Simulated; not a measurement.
Theory: DFT PBE, scalar-relativistic, plane waves, PAW. All cells share a 420 eV cutoff and Γ-centred k meshes spaced at most about 0.3 Å⁻¹ (about 0.25 or finer for metals, 2π included). Spin is collinear.

Temperature and zero-point effects are left out.

Two relaxed structures of Al3VN4:

A. (parallel moments up to 1.3 μB)

```cif
data_structure
_symmetry_space_group_name_H-M 'Cmmm'
_symmetry_Int_Tables_number 65
_cell_length_a 5.8239
_cell_length_b 8.2750
_cell_length_c 2.8781
_cell_angle_alpha 90.000
_cell_angle_beta 90.000
_cell_angle_gamma 90.000
_cell_volume 138.71
loop_
_atom_site_label
_atom_site_type_symbol
_atom_site_symmetry_multiplicity
_atom_site_Wyckoff_symbol
_atom_site_fract_x
_atom_site_fract_y
_atom_site_fract_z
_atom_site_occupancy
Al1 Al 4 f 0.25000 0.25000 0.50000 1
Al2 Al 2 b 0.50000 0.00000 0.00000 1
V1 V 2 a 0.00000 0.00000 0.00000 1
N1 N 4 i 0.50000 0.75476 0.00000 1
N2 N 4 h 0.74148 0.00000 0.50000 1
```

B. (parallel moments up to 1.0 μB)

```cif
data_structure
_symmetry_space_group_name_H-M 'Pm-3m'
_symmetry_Int_Tables_number 221
_cell_length_a 4.1051
_cell_length_b 4.1051
_cell_length_c 4.1051
_cell_angle_alpha 90.000
_cell_angle_beta 90.000
_cell_angle_gamma 90.000
_cell_volume 69.18
loop_
_atom_site_label
_atom_site_type_symbol
_atom_site_symmetry_multiplicity
_atom_site_Wyckoff_symbol
_atom_site_fract_x
_atom_site_fract_y
_atom_site_fract_z
_atom_site_occupancy
Al1 Al 3 d 0.50000 0.00000 0.00000 1
V1 V 1 b 0.50000 0.50000 0.50000 1
N1 N 3 c 0.00000 0.50000 0.50000 1
N2 N 1 a 0.00000 0.00000 0.00000 1
```

**Question.** Which placement of the atoms is lower in energy, and by how much?

**Answer.** A is lower, by 23 meV/atom. The two share one framework of sites and differ in which element sits where. A has Al and V ordered on rock salt sites, space group Cmmm (No. 65), 8.7 Å³/atom and no gap on its mesh; B has Al and V ordered on rock salt sites, space group Pm-3m (No. 221), 8.6 Å³/atom and no gap. Counting N atoms around Al and V (those within 1.25 times the shortest such distance or 1.15 times the sum of covalent radii), A and B both have Al 6, V 6. In A, Al on a site of symmetry 2/m has 6 N at 2.05–2.07 Å, 8 Al at 2.88–2.91 Å and 4 V at 2.91 Å; around V lie 6 N at 2.08–2.11 Å, 2 V at 2.88 Å and 10 Al at 2.91 Å; around N on a site of symmetry m2m lie 5 Al at 2.03–2.05 Å and 1 V at 2.11 Å; 2 more sites not described. In B, Al has 6 N at 2.05 Å, 4 V at 2.90 Å and 8 Al at 2.90 Å; V has 6 N at 2.05 Å and 12 Al at 2.90 Å; N on a site of symmetry 4/mmm has 2 V at 2.05 Å and 4 Al at 2.05 Å; 1 more site not described. Both come from invented guesses. Shaken at random and relaxed again, A came back. The lowest form computed isn't among them: it has Al and V ordered on rock salt sites, space group P4/mmm (No. 123), 8.6 Å³/atom and lies 22 meV/atom below the best shown.

The k mesh leaves some 4 meV/atom of noise in the energy of each metallic cell. Another magnetic order may lie lower. Cells without such a test can be saddle points.
